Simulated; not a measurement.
Relaxed sheet of Nb$_{2}$S$_{2}$N (a trial structure of the M2XT2 fcc type), cell area A = 9.278 Å²:

```
Nb N S
1.0
     3.27315    0.00000    0.00000
    -1.63658    2.83463    0.00000
     0.00000    0.00000   36.11224
Nb N S
2 1 2
Direct
  0.33333 0.66667 0.50234
  0.66667 0.33333 0.43917
  0.00000 0.00000 0.47075
  0.66667 0.33333 0.54686
  0.33333 0.66667 0.39465
```

Theory: DFT PBE+D3(BJ), scalar-relativistic, plane waves, PAW. Cutoff 420 eV; k points 12×12×1 on the computed 5-atom cell (Γ-centred); Gaussian smearing, width 0.10 eV; no spin polarisation. No periodic images along c.

Under biaxial strain, atoms relaxed, stress positive in compression; ΔE is the free energy at this smearing, of which the stress is the derivative:

| strain (%) | σxx (N/m) | σyy (N/m) | ΔE (meV/cell) | thickness (Å) |
| --- | --- | --- | --- | --- |
| -2 | 5.588 | 5.588 | 62.44 | 5.592 |
| +2 | -4.535 | -4.535 | 55.59 | 5.398 |

**Question.** Which in-plane elastic constants follow from the stresses?

**Answer.** With εxx = εyy = ε the tension along x is (C11 + C12)ε. The central difference gives C11 + C12 = (5.588 − (-4.535))/0.04 = 253.1 N/m and C22 + C12 = 253.1 N/m. The layer modulus for a change of area, (C11 + C22 + 2C12)/4, is 126.5 N/m.

**Question.** Do the energies agree?

**Answer.** The second difference [ΔE(−ε) + ΔE(+ε)]/(A·ε²) = (62.44 + 55.59) meV/(9.278 Å² × 0.0004) × 16.02 N/m per eV/Å² = 509.5 N/m should equal C11 + C22 + 2C12 = 506.2 N/m; they differ by 0.7 %, so the two routes agree. The stress in compression and in tension differ in size because of the third-order constants.

**Question.** The unstrained thickness between the outer atoms is 5.496 Å. How does it respond?

**Answer.** d ln t/dε = (5.398 − 5.592)/(5.496 × 0.04) = -0.88: the sheet thins as it is stretched, as its bonds turn towards the plane.

Spin polarisation was left out, and a magnetic state may lie lower.

Wall-clock times with 5 atoms in the input, where recorded: PBE+D3(BJ) relaxation (5 runs), 46 to 68 s each; PBE+D3(BJ) cell relaxation, 58 s. They ran on one thread (processor not recorded). This isn't a like-for-like benchmark. The program was a development build.
